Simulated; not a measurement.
The cell is RbAgI2, ordered on the rocksalt lattice (R-3m) with 4 atoms a cell; cell and atoms were relaxed with r2SCAN. Space group R-3m (No. 166), trigonal; a = 4.671 Å, c = 24.011 Å in the conventional setting, 37.81 Å³ an atom. Around Rb lie 6 I at 3.61 Å; around Ag lie 6 I at 3.14 Å; around I lie 3 Ag at 3.14 Å and 3 Rb at 3.61 Å.

```cif
data_structure
_symmetry_space_group_name_H-M 'P 1'
_symmetry_Int_Tables_number 1
_cell_length_a 8.4459
_cell_length_b 8.4459
_cell_length_c 8.4459
_cell_angle_alpha 32.108
_cell_angle_beta 32.108
_cell_angle_gamma 32.108
_cell_volume 151.25
loop_
_atom_site_label
_atom_site_type_symbol
_atom_site_fract_x
_atom_site_fract_y
_atom_site_fract_z
_atom_site_occupancy
Rb1 Rb 0.00000 0.00000 0.00000 1
Ag1 Ag 0.50000 0.50000 0.50000 1
I1 I 0.23326 0.23326 0.23326 1
I2 I 0.76674 0.76674 0.76674 1
```

3 runs of a plane-wave code on this cell differ in the functional (and in the settings that go with it). Levels are in eV from each run's valence top; v1 is the last filled band, c1 the first empty one.

Run A, mean stress +0.5 GPa (compression positive):
```tsv
point	v4	v3	v2	v1	c1	c2
Γ	-0.72	-0.67	-0.12	-0.12	2.18	4.31
T	-0.84	-0.84	0.00	0.00	3.16	4.08
H₂	-1.67	-1.59	-0.39	-0.30	3.68	5.25
L	-1.57	-1.56	-0.32	-0.04	3.44	4.42
```

Run B, mean stress +0.2 GPa (compression positive):
```tsv
point	v4	v3	v2	v1	c1	c2
Γ	-0.63	-0.58	-0.12	-0.12	4.01	6.04
T	-0.75	-0.75	0.00	0.00	5.08	5.83
H₂	-1.90	-1.64	-0.42	-0.32	5.66	7.04
L	-1.56	-1.55	-0.36	-0.04	5.39	6.17
```

Run C, mean stress +0.3 GPa (compression positive):
```tsv
point	v4	v3	v2	v1	c1	c2
Γ	-0.63	-0.57	-0.12	-0.12	3.34	5.36
T	-0.74	-0.74	0.00	0.00	4.38	5.15
H₂	-1.87	-1.62	-0.40	-0.31	4.94	6.33
L	-1.53	-1.53	-0.35	-0.03	4.67	5.47
```

**Question.** Match the runs to PBE, HSE06, PBE0.

**Answer.** A is PBE, B is PBE0, C is HSE06. In order of the gap: PBE 2.18, HSE06 3.34, PBE0 4.01 eV.

Note: simulated data, non-magnetic, for a generated structure that need not be the stable one.

Spin-orbit coupling is left out, which matters wherever the heavy atoms make up the band edges.

The program warns that its thresholds are loose for a hybrid's stress.

Wall time of the runs with 4 atoms in the input: PBE band structure, 11 s; PBE relaxation, 30 s; r2SCAN relaxation, 63 s; PBE0 single point, 3.4 min; HSE06 single point, 3.4 min. They ran on 2 threads of Arm Neoverse V1. Launch command: `dft run input.yaml --threads 2 --pin off --max-ram 2211MiB --backend cpu --events-out ev --progress --plain --runs-dir out`. The times give a sense of scale, and aren't a controlled comparison. The hosts were shared, so the times are rough. The program was a development build.
